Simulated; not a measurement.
Rb2TeI6 (vacancy-ordered double perovskite), relaxed with r2SCAN. It is cubic, Fm-3m (No. 225); a = 11.770 Å in the conventional setting, 45.30 Å³ an atom. Rb is surrounded by 12 I at 4.16 Å; Te is surrounded by 6 I at 2.95 Å; I is surrounded by 1 Te at 2.95 Å and 4 Rb at 4.16 Å.

```xyz
9
Lattice="0.0000 5.8851 5.8851 5.8851 0.0000 5.8851 5.8851 5.8851 0.0000" Properties=species:S:1:pos:R:3 pbc="T T T"
Rb    2.9426    2.9426    2.9426
Rb    8.8277    8.8277    8.8277
Te    0.0000    0.0000    0.0000
I     8.8209    5.8851    5.8851
I     5.8851    2.9493    5.8851
I     5.8851    8.8209    5.8851
I     2.9493    5.8851    5.8851
I     5.8851    5.8851    8.8209
I     5.8851    5.8851    2.9493
```

The questions ask for values computed with a PAW code on this geometry. No magnetic order and no zero-point or thermal motion; the cell was built from a prototype and may be hypothetical.

Given (4×4×4 mesh): With r2SCAN the valence top lies at Γ and the conduction bottom at L, 1.52 eV higher; the smallest vertical gap, at L, is 1.85 eV.

Q: Estimate the gap with PBE on 4×4×4.

A: The PBE gap is indirect, 1.27 eV (Γ to L), below the direct gap of 1.63 eV at L. The gap differs by -0.25 eV from r2SCAN's.

Q: What does PBE+SOC give for the gap (4×4×4 mesh)?

A: With PBE+SOC the valence top lies at Γ and the conduction bottom at L, 1.05 eV higher; the smallest vertical gap, at L, is 1.36 eV. Spin-orbit coupling itself accounts for -0.22 eV. The gap differs by -0.47 eV from r2SCAN's.

Q: Estimate the gap with HSE06 on 2×2×2.

A: The HSE06 gap is indirect, 1.86 eV (X to L), below the direct gap of 2.18 eV at L. The gap differs by +0.34 eV from r2SCAN's.

Q: Estimate the gap with PBE0 on 2×2×2.

A: The PBE0 gap is indirect, 2.50 eV (W to L), below the direct gap of 2.83 eV at L. The gap differs by +0.98 eV from r2SCAN's.

Q: What does G0W0@PBE with 1216 empty bands, a screening cutoff of 120 eV and a 2×2×2 mesh give?

A: 2.28 eV (PBE's gap over the path plus the quasiparticle shift read on the mesh). G0W0 moves the gap on the mesh from 1.25 eV (PBE) to 2.25 eV (X to L). Renormalisation factors Z lie between 0.72 and 0.75. The G0W0 figures hold for the stated bands, cutoff and mesh and aren't extrapolated.

Q: Roughly how does the cost of the HSE06 run (2×2×2) compare with r2SCAN's (4×4×4)?

A: About 8 times as much (11 core-minutes against 90 core-seconds, on a shared machine).

Only the levels marked +SOC include spin-orbit coupling.

The meshes of the hybrids are coarse, so their gaps aren't converged to the digits shown.
